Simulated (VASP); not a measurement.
The system is SmS.

```xyz
2
Lattice="0.0000 3.2997 3.2997 3.2997 0.0000 3.2997 3.2997 3.2997 0.0000" Properties=species:S:1:pos:R:3 pbc="T T T"
Sm    0.0000    0.0000    0.0000
S     1.6498    1.6498    1.6498
```

Measurements of this composition are mostly on another form, of space group No. 225.

* Program: VASP 6.6.1
* Task: relaxation of cell and atoms
* Functional: vdW-DF-cx
* Potentials or basis: VASP PAW PBE potentials, release 64 (Sm, S)
* Cutoff: 600 eV
* k mesh: 5 × 5 × 5
* Occupations: fermi-dirac, width 0.05 eV
* Spin: collinear spin, ferromagnetic start
* Starting moments: [5.0, 0.0] μB

At the start: pressure -3.2 GPa; volume 35.93 Å³/atom.

How do energy, volume and symmetry change on relaxing?

Over 3 steps the energy falls by 38.1 meV/atom and the volume is 32.42 Å³/atom (-9.8 %); space group F-43m (No. 216, to 0.05 Å); moment 6.00 μB per cell.

Step by step:
| step | energy change (eV) | largest force (eV/Å) | pressure (GPa) | volume (Å³) |
| --- | --- | --- | --- | --- |
| 1 | 0.0000 | 0.0000 | -3.20 | 71.85 |
| 2 | -0.0762 | 0.0000 | 0.12 | 64.64 |
| 3 | -0.0763 | 0.0000 | 0.00 | 64.85 |

Final structure:
```
Sm S
1.0
     0.00000    3.18872    3.18872
     3.18872    0.00000    3.18872
     3.18872    3.18872    0.00000
Sm S
1 1
Direct
  0.00000 0.00000 0.00000
  0.25000 0.25000 0.25000
```

Caveat: the magnetic or orbital state may not be the lowest; the PAW data sets were made with another functional, which shifts forces and pressure a little; without U or exact exchange the f levels are misplaced, which can close gaps and shift moments and volumes.

Run time: the vdW-DF-cx cell relaxation behind this (2 atoms in its input) needed 10 min of wall time on one MPI rank of Intel Xeon 6975P-C (Granite Rapids). The command was `mpirun -np 1 vasp_std > vasp.out`. The host was shared with other jobs, which can slow a run.
